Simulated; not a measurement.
**LiBr: input and output**

input.yaml

```yaml
crystal:
  lattice:
    - [0.0, 2.654702, 2.654702]
    - [2.654702, 0.0, 2.654702]
    - [2.654702, 2.654702, 0.0]
  atoms:
    - { symbol: Li, position: [0.0, 0.0, 0.0] }
    - { symbol: Br, position: [0.5, 0.5, 0.5] }
  symmetry: { tolerance: 0.0003 }
kpoints:
  mp_grid: { grid: [8, 8, 8], shift: [0, 0, 0] }
  band_path:
    path:
      - [0.0, 0.0, 0.0]
      - [0.5, 0.0, 0.5]
      - [0.625, 0.25, 0.625]
      - [0.375, 0.375, 0.75]
      - [0.0, 0.0, 0.0]
      - [0.5, 0.5, 0.5]
      - [0.5, 0.25, 0.75]
      - [0.5, 0.0, 0.5]
    npoints: 8
magnetization:
  spin_polarized: false
scf:
  occupations: { method: fermi_dirac, width: 0.0166 }
  lower_state_search: "off"
  max_iter: 200
hamiltonian:
  pseudopotentials: { kind: paw }
  xc: r2scan
basis:
  ecutwfc: 500
  fft_grid_basis: typed
output:
  forces: true
  stress: true
  eigenvalues: true
  bader: true
  populations: true
  elf: true
  write_potential: true
  volumetric_format: npy
  dos:
    e_range: [-12, 8]
    de: 0.05
    projected: { site_lists: { Br: [Br], Li: [Li] } }
checkpoint:
  read: saved_state
```

The saved state is an earlier solution for the same cell, perhaps on another mesh. 

Parts of the output:

```
Pseudopotentials: kind: paw
Pseudopotential: Li, paw, valence charge 3, recommended cutoff 500 eV (meta_gga), Li.paw
Pseudopotential: Br, paw, valence charge 7, recommended cutoff 500 eV (meta_gga), Br.paw
Functional definition: r2SCAN
  exchange = r2scan_x(k0 = k0, k1 = k1, a1 = a1)
  correlation = r2scan_c
Crystal: 2 atoms, lattice volume = 37.418 Å³
Basis set: ecut = 500 eV, 941 PW (Γ), exchange–correlation on 120×120×120 points (64 copies of the dense FFT grid, shifted against one another)
Bands: 9, of which v1, the nominal top of the filled ones, is band 5 counted from 1 (4 counted from 0)
Symmetry: 48 space group operations
Space group: Fm-3m (ITA 225), of the structure as read, at distance tolerance 1.0e-3 Å
k-points: 29 of 512
Initial density: read from a saved state, or passed on in memory by an earlier SCF of this step, an earlier step, the calling program or the single point that the run made first
Functional: x = r2scan, c = r2scan; τ floored in thin density (d = 2e-4 eV/Å³)
Free energy (F): -3001.4289 eV
Harris-Foulkes:  -3001.4289 eV  (|F-HF|=2.61e-8)
Internal energy: -3001.4289 eV  (E = F + TS)
E sigma→0 (E₀):  -3001.4289 eV
Fermi energy:    5.8750 eV
--- Per-component energies (eV) ---
  E_band       = -101.1482
  E_kinetic    = 157.9921
  E_local      = -292.7513  (includes V_loc(G=0)·N_el)
  E_nonlocal   = 36.9859
  E_hartree    = 74.0613
  E_xc         = -262.9076
  E_vxc        = -131.5577  (∫ρ·V_xc dr)
  E_paw        = -2291.9823  (= ΣΔE_a)
  E_vpaw       = -26.5714  (= ΣTr[D̂ρ^β])
  E_aug_tail   = -0.0001  (compensation charges beyond the density's cutoff)
  E_vtau       = 6.6312  (kinetic-family band-sum trace: ∫τ·v_τ [+ j·A + Jᵃ·Aᵃ] dr)
  E_ewald      = -422.6686
  E_core_change = -0.1582  (= ΣΔE_core)
  E_smearing   =  0.0000  (= −TS)
--- Stress (GPa, compression-positive) ---
        3.2615       0.0000       0.0000
        0.0000       3.2615       0.0000
        0.0000       0.0000       3.2615
  P = ⅓ Tr σ = 3.2615 GPa (32.615 kbar)
--- Bader charges: 2 sites ---
  site symbol  charge [e]  shift [e]
     0     Li      0.9042     0.0005
     1     Br     -0.9042     0.0005
```

Origin: a known structure type with other elements, at an estimated volume, so it need not be a known compound.

Cost: the run behind this (2 atoms in its input) took 8.5 s of wall time on one thread (processor not recorded). The program was a development build.
